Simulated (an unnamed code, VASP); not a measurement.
**One calculation of AgI, two programs**

File POSCAR:

```
AgI
1.0
    0.0000000000      3.0625534569      3.0625534569
    3.0625534569      0.0000000000      3.0625534569
    3.0625534569      3.0625534569      0.0000000000
Ag I
1 1
Direct
    0.0000000000      0.0000000000      0.0000000000
    0.5000000000      0.5000000000      0.5000000000
```

INCAR.step1

```
SYSTEM = AgI
PREC = Accurate ; ENCUT = 520
EDIFF = 1E-5 ; ISMEAR = 0
SIGMA = 0.01 ; LREAL = .False.
LASPH = .True. ; NELM = 100
ALGO = Normal ; ISIF = 2
LWAVE = .True. ; NBANDS = 16
GGA = PE
```

INCAR.step2

```
SYSTEM = AgI
PREC = Accurate ; ENCUT = 520
EDIFF = 1E-6 ; ISMEAR = 0
SIGMA = 0.01 ; LREAL = .False.
LASPH = .True. ; NELM = 100
ALGO = Normal ; ISIF = 2
LWAVE = .False. ; LCHARG = .True.
GGA = PE ; LHFCALC = .True.
HFSCREEN = 0.2079 ; PRECFOCK = Normal
LELF = .True. ; LVHAR = .True.
NBANDS = 16 ; ISTART = 1
```

KPOINTS

```
regular mesh
0
Gamma
  4 4 4
  0 0 0
```

Input for the unnamed code:

```yaml
crystal:
  lattice:
    - [0.0, 3.0625534569, 3.0625534569]
    - [3.0625534569, 0.0, 3.0625534569]
    - [3.0625534569, 3.0625534569, 0.0]
  atoms:
    - { symbol: Ag, position: [0.0, 0.0, 0.0] }
    - { symbol: I, position: [0.5, 0.5, 0.5] }
kpoints:
  mp_grid: { grid: [4, 4, 4] }
hamiltonian:
  xc: hse06
scf:
  occupations: { method: fixed }
  n_extra_bands: 4
output:
  forces: true
  stress: true
  eigenvalues: true
```

The cell was built by a generator and needn't be a form met in nature.

Alike in both runs: task single point; functional HSE06; k mesh 4 × 4 × 4; no spin polarisation.

```csv
,VASP,unnamed code
version,VASP 6.6.1,unnamed code
potentials or method,"VASP PAW PBE potentials, release 64 (Ag, I)","plane waves, PAW"
plane-wave cutoff (eV),520,420
occupations,"gaussian, width 0.01 eV",fixed
valence electrons in the cell,18,36
```

```tsv
	VASP	unnamed code	unnamed code less VASP
gap on the k mesh at the Fermi level (eV)	1.82	1.82	+0.001
pressure (GPa)	0.7	0.8	+0.10
```

The two sets of potentials don't hold the same shells in valence. The unnamed code warned: «stress_exchange_threshold_loose».

Caveats: the k mesh is coarse (spacing up to 0.44 Å⁻¹), so the values aren't converged, least of all with exact exchange; the PAW data sets were made with another functional, which shifts forces and pressure a little (VASP); spin-orbit coupling is left out, which moves the levels of the heavy elements. A k mesh can miss the band edges.

Cost of the runs:

|  | unnamed code | VASP |
| --- | --- | --- |
| wall time | 23 s | not given |
| run on | 4 threads | 1 core |
| processor | not recorded | AMD EPYC 9R45 (Zen 5) |
| launch command | `dft run input.yaml --threads 4 --pin off --max-ram 3686MiB --backend cpu --events-out ev --progress --plain --runs-dir out` | `mpirun -np 1 vasp_std > vasp.out` |

Each time is that of a single run on a host shared with other jobs, which can slow it. A time includes anything else that the run computed. The unnamed code was a development build.
